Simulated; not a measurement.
**Equation of state of platinum, fcc**

Method: DFT, PBE, plane waves (420 eV) with PAW, scalar-relativistic.

The cell is scaled uniformly from the relaxed one, with fractional coordinates and shape fixed. Energies are extrapolated to zero smearing, pressures are those at the given smearing. Magnetic state: non-magnetic.

| V (Å³/atom) | E − E₀ (meV/atom) | P (GPa) |
| --- | --- | --- |
| 13.762 | 229.2 | 44.97 |
| 14.388 | 92.6 | 26.08 |
| 15.013 | 21.1 | 11.44 |
| 15.639 | 0.0 | 0.11 |
| 16.264 | 17.9 | -8.65 |
| 16.890 | 65.9 | -15.37 |
| 17.515 | 136.8 | -20.48 |

Question: Fit a third-order Birch-Murnaghan equation.

Answer: V₀ = 15.64 Å³/atom, B₀ = 248 GPa, B₀′ = 5.4.

Cost: 7 timed runs behind this (PBE equation of state) took 2.6 to 3.9 s of wall time each (median 3.1 s), on 4 threads (processor not recorded). The program was a development build.
